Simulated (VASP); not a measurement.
# LiCl: G0W0 on PBE, by k mesh and long-wave term of the screening

LiCl, Fm-3m (no. 225), 2 atoms in the cell. PBE, GW; PAW potentials Cl_GW, Li_GW (PBE set).

| k mesh | Long-wave term of the screening | Quasiparticle gap on the mesh (eV) | Gap of the starting point on the mesh (eV) | Quasiparticle gap at the zone centre (eV) | Starting gap at the zone centre (eV) | Correction of the gap between the band edges on the mesh (eV) | Time (s) |
|---|---|---|---|---|---|---|---|
| 3 × 3 × 3 | perturbation theory (k.p) | 8.79 | 6.31 | 8.79 | 6.31 | 2.48 | 6.8 |
| 3 × 3 × 3 | finite differences along k (LPEAD) | 8.97 | 6.31 | 8.97 | 6.31 | 2.66 | 6.5 |
| 4 × 4 × 4 | perturbation theory (k.p) | 8.82 | 6.32 | 8.82 | 6.32 | 2.50 | 9.8 |
| 4 × 4 × 4 | finite differences along k (LPEAD) | 8.86 | 6.32 | 8.86 | 6.32 | 2.55 | 9.9 |
| 6 × 6 × 6 | perturbation theory (k.p) | 8.81 | 6.32 | 8.81 | 6.32 | 2.49 | 27 |
| 6 × 6 × 6 | finite differences along k (LPEAD) | 8.81 | 6.32 | 8.81 | 6.32 | 2.49 | 26 |

Limits: rows 1, 2: the gaps are those between levels on the mesh, so a band edge that lies off it isn't seen; an odd mesh misses the points of the zone boundary, where band edges often lie; rows 3, 4, 5, 6: the gaps are those between levels on the mesh, so a band edge that lies off it isn't seen.

## Input of the first row

INCAR.step1:
```
PREC = Accurate
ENCUT = 300
ISMEAR = 0
SIGMA = 0.05
LASPH = True
LREAL = False
GGA = PE
ALGO = Normal
EDIFF = 1E-8
NELM = 150
LWAVE = True
LCHARG = False
KPAR = 4
```

INCAR.step2, as INCAR.step1 but for:
```
- ALGO = Normal
- NELM = 150
+ ALGO = Exact
+ NELM = 1
+ ISTART = 1
+ NBANDS = 92
+ LOPTICS = True
```

INCAR.step3:
```
PREC = Accurate
ENCUT = 300
ISMEAR = 0
SIGMA = 0.05
LASPH = True
LREAL = False
GGA = PE
ALGO = EVGW0
NBANDS = 92
NBANDSGW = 8
ENCUTGW = 130
NOMEGA = 50
PRECFOCK = Fast
ISTART = 1
LWAVE = False
LCHARG = False
NELMGW = 1
OMEGAMAX = 20
KPAR = 4
```

KPOINTS:
```
k-points
0
Gamma
  3 3 3
```

POSCAR:
```
LiCl
1.0
    0.0000000000      2.5647700000      2.5647700000
    2.5647700000      0.0000000000      2.5647700000
    2.5647700000      2.5647700000      0.0000000000
Cl Li
1 1
Direct
    0.5000000000      0.5000000000      0.5000000000
    0.0000000000      0.0000000000      0.0000000000
```

Commands (each step's output is kept before the next begins):
```
cat potpaw_PBE.64/Cl_GW/POTCAR potpaw_PBE.64/Li_GW/POTCAR > POTCAR
cp INCAR.step1 INCAR
mpirun -np 4 vasp_std > vasp.out
cp INCAR.step2 INCAR
mpirun -np 4 vasp_std > vasp.out
cp INCAR.step3 INCAR
mpirun -np 4 vasp_std > vasp.out
```

Changes of the last row against the first:
```
(step 2)
+ LPEAD = True
(KPOINTS)
-  3 3 3
+  6 6 6
```

VASP 6.6.1 took 6.8 s on 4 cores (Intel Xeon 6975P-C (Granite Rapids)), a shared host.
